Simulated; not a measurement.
Method: DFT PBE, scalar-relativistic, plane waves, PAW. Settings: cutoff 420 eV, Γ-centred meshes spaced at most about 0.3 Å⁻¹ (2π included), Gaussian smearing. No spin polarisation.

Each guess is relaxed in cell and atoms at zero pressure, on a coarse mesh first where it starts far from rest and then on a converged one. The steps can't lower the symmetry of the start, but it can rise. Energies are static (0 K, no zero-point motion).

Two unrelaxed guesses for ScAl₃N₄:

A.

```
CELL_PARAMETERS angstrom
4.73934 0.00000 0.00000
0.00000 4.73934 0.00000
0.00000 0.00000 4.73934
ATOMIC_POSITIONS crystal
Sc 0.50000 0.50000 0.50000
Al 0.50000 0.00000 0.00000
Al 0.00000 0.00000 0.50000
Al 0.00000 0.50000 0.00000
N 0.75000 0.25000 0.75000
N 0.75000 0.75000 0.25000
N 0.25000 0.25000 0.25000
N 0.25000 0.75000 0.75000
```

B.

```
CELL_PARAMETERS angstrom
3.35122 0.00000 0.00000
0.00000 3.35122 0.00000
0.00000 0.00000 9.47868
ATOMIC_POSITIONS crystal
Sc 0.50000 0.50000 0.50000
Al 0.00000 0.00000 0.75000
Al 0.50000 0.50000 0.00000
Al 0.00000 0.00000 0.25000
N 0.00000 0.00000 0.00000
N 0.50000 0.50000 0.25000
N 0.00000 0.00000 0.50000
N 0.50000 0.50000 0.75000
```

**Question.** Do they relax into the same structure? If not, which is lower?

**Answer.** No. A ends lower, by 59 meV/atom. A: P-43m at 13.3 Å³/atom → P-43m at 11.6 Å³/atom; B: P4/mmm at 13.3 Å³/atom → P4/mmm at 9.3 Å³/atom. Counting N atoms around Al and Sc (those within 1.25 times the shortest such distance or 1.15 times the sum of covalent radii), the end of A has Sc 4, Al 4 and the end of B has Sc 6, Al 6. End of A. Conventional cell: a = 4.529 Å. Around Sc lie 4 N at 2.06 Å; around Al lie 4 N at 1.93 Å; N is surrounded by 3 Al at 1.93 Å and 1 Sc at 2.06 Å. End of B. Conventional cell: a = 2.995 Å, c = 8.329 Å. Around Sc lie 6 N at 2.12–2.20 Å, 4 Sc at 3.00 Å and 8 Al at 3.04 Å; Al on a site of symmetry 4/mmm has 2 N at 1.97 Å and 4 N at 2.12 Å; N on a site of symmetry 4mm is surrounded by 1 Al at 1.97 Å, 4 Al at 2.12 Å and 1 Sc at 2.20 Å; 3 more sites not described.

Ends held by symmetry can be saddle points. Neither end is the lowest form computed: that has Sc and Al ordered on zinc blende sites, space group P-4m2 (No. 115) and lies 19 meV/atom below the better end. Some structure types and database cells were kept out of the candidates from the start, so a known form may be missing.
